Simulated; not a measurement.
All numbers below come from DFT PBE, scalar-relativistic, plane waves, PAW. All cells share a 420 eV cutoff and Γ-centred k meshes spaced at most about 0.3 Å⁻¹ (about 0.25 or finer for metals, 2π included). No spin polarisation.

All energies are static (0 K, no zero-point motion).

Task: Which of these relaxed structures of HfGa₂Te₃ is the lowest in energy?
A.

Space group P-4m2 (No. 115). a = 4.234 Å, b = 4.234 Å, c = 8.313 Å, α = 90.00°, β = 90.00°, γ = 90.00°
| atom | site | symmetry | x | y | z |
| --- | --- | --- | --- | --- | --- |
| Hf | 1b | -4m2 | 0.5000 | 0.5000 | 0.0000 |
| Ga | 2g | 2mm. | 0.5000 | 0.0000 | 0.6887 |
| Te | 2g | 2mm. | 0.5000 | 0.0000 | 0.3360 |
| Te | 1a | -4m2 | 0.0000 | 0.0000 | 0.0000 |

B.

Space group P6/mmm (No. 191). a = 7.450 Å, b = 7.450 Å, c = 3.648 Å, α = 90.00°, β = 90.00°, γ = 120.00°
| atom | site | symmetry | x | y | z |
| --- | --- | --- | --- | --- | --- |
| Hf | 1a | 6/mmm | 0.0000 | 0.0000 | 0.0000 |
| Ga | 2c | -6m2 | 0.3333 | 0.6667 | 0.0000 |
| Te | 3g | mmm | 0.5000 | 0.0000 | 0.5000 |

C.

Space group I4/mmm (No. 139). a = 5.861 Å, b = 5.861 Å, c = 12.392 Å, α = 90.00°, β = 90.00°, γ = 90.00°
```json
{"atom": "Hf", "site": "2b", "symmetry": "4/mmm", "x": "0.5000", "y": "0.5000", "z": "0.0000"}
{"atom": "Ga", "site": "4d", "symmetry": "-4m2", "x": "0.0000", "y": "0.5000", "z": "0.2500"}
{"atom": "Te", "site": "4c", "symmetry": "mmm.", "x": "0.0000", "y": "0.5000", "z": "0.0000"}
{"atom": "Te", "site": "2a", "symmetry": "4/mmm", "x": "0.0000", "y": "0.0000", "z": "0.0000"}
```

D.

Space group P6/mmm (No. 191). a = 7.193 Å, b = 7.193 Å, c = 3.835 Å, α = 90.00°, β = 90.00°, γ = 120.00°
```csv
atom,site,symmetry,x,y,z
Hf,1b,6/mmm,0.0000,0.0000,0.5000
Ga,2c,-6m2,0.6667,0.3333,0.0000
Te,3g,mmm,0.5000,0.5000,0.5000
```

Result: A. The next of these, D, lies 0.48 eV/atom higher. Counting Te atoms around Ga and Hf (those within 1.25 times the shortest such distance or 1.15 times the sum of covalent radii, 1.27 where that leaves under three; a plus sign parts nearer from farther groups; the shortest distance is added where it exceeds 1.18 times the sum of covalent radii): A has Hf 4+4, Ga 5+2; D has Hf 6, Ga 6; C has Hf 4, Ga 2 from 3.1 Å; B has Hf 12 from 4.1 Å, Ga 6. C holds Te–Te nets (shortest 2.93 Å) (bonds between like non-metal atoms; other contacts aren't counted). All come from invented guesses. The lowest form computed isn't among them: it has space group R-3m (No. 166), 31.5 Å³/atom and lies 205 meV/atom below the best shown.

These runs have no spin–orbit coupling, which can matter for Hf and Te. Cells relaxed within their symmetry can be saddle points. Some candidate types were left out of the draw beforehand, so a known form may be missing.
